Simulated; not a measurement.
The calculation used an electronic-structure code, DFT PBE, scalar-relativistic, plane waves, PAW. Settings: cutoff 420 eV, Γ-centred meshes spaced at most about 0.3 Å⁻¹, and about 0.25 Å⁻¹ or finer for metals (2π included), Gaussian smearing. No spin polarisation.

Each guess is relaxed in cell and atoms at zero pressure, on a coarse mesh first where it starts far from rest and then on a converged one. The steps can't lower the symmetry of the start, but it can rise. Energies are static (0 K, no zero-point motion).

Two unrelaxed guesses for MgZn3Te4:

A.

```
Mg Zn Te
1.0
     4.13393    0.00000    0.00000
    -2.06696    3.58008    0.00000
     0.00000    0.00000   13.46250
Mg Zn Te
1 3 4
Direct
  0.00000 0.00000 0.50000
  0.00000 0.00000 0.00000
  0.00000 0.00000 0.75000
  0.00000 0.00000 0.25000
  0.33333 0.66667 0.87500
  0.33333 0.66667 0.37500
  0.66667 0.33333 0.12500
  0.66667 0.33333 0.62500
```

B.

```
Mg Zn Te
1.0
     5.84064    0.00000    0.00000
     0.00000    5.84064    0.00000
     0.00000    0.00000    5.84064
Mg Zn Te
1 3 4
Direct
  0.00000 0.00000 0.00000
  0.00000 0.50000 0.50000
  0.50000 0.00000 0.50000
  0.50000 0.50000 0.00000
  0.25000 0.25000 0.75000
  0.25000 0.75000 0.25000
  0.75000 0.25000 0.25000
  0.75000 0.75000 0.75000
```

Problem. Where do they end, and which end is lower?

Solution. B ends lower, by 250 meV/atom. A: P-3m1 at 24.9 Å³/atom → P-3m1 at 24.9 Å³/atom; B: P-43m at 24.9 Å³/atom → P-43m at 30.7 Å³/atom. Counting Te atoms around Mg and Zn (those within 1.25 times the shortest such distance or 1.15 times the sum of covalent radii), the end of A has Mg 6, Zn 6 and the end of B has Mg 4, Zn 4. End of A. Conventional cell: a = 4.129 Å, c = 13.469 Å. Mg has 6 Te at 2.97 Å and 2 Zn at 3.40 Å; Zn on a site of symmetry 3m is surrounded by 6 Te at 2.89–2.91 Å, 1 Zn at 3.33 Å and 1 Mg at 3.40 Å; Te on its first site has 3 Zn at 2.89 Å and 3 Mg at 2.97 Å; 2 more sites not described. End of B. Conventional cell: a = 6.265 Å. Around Mg lie 4 Te at 2.79 Å; Zn is surrounded by 4 Te at 2.69 Å; around Te lie 3 Zn at 2.69 Å and 1 Mg at 2.79 Å.

Cells without such a test can be saddle points. Shaken at random and relaxed again, the end of B came back. Spin–orbit coupling, which can matter for Te, is left out.
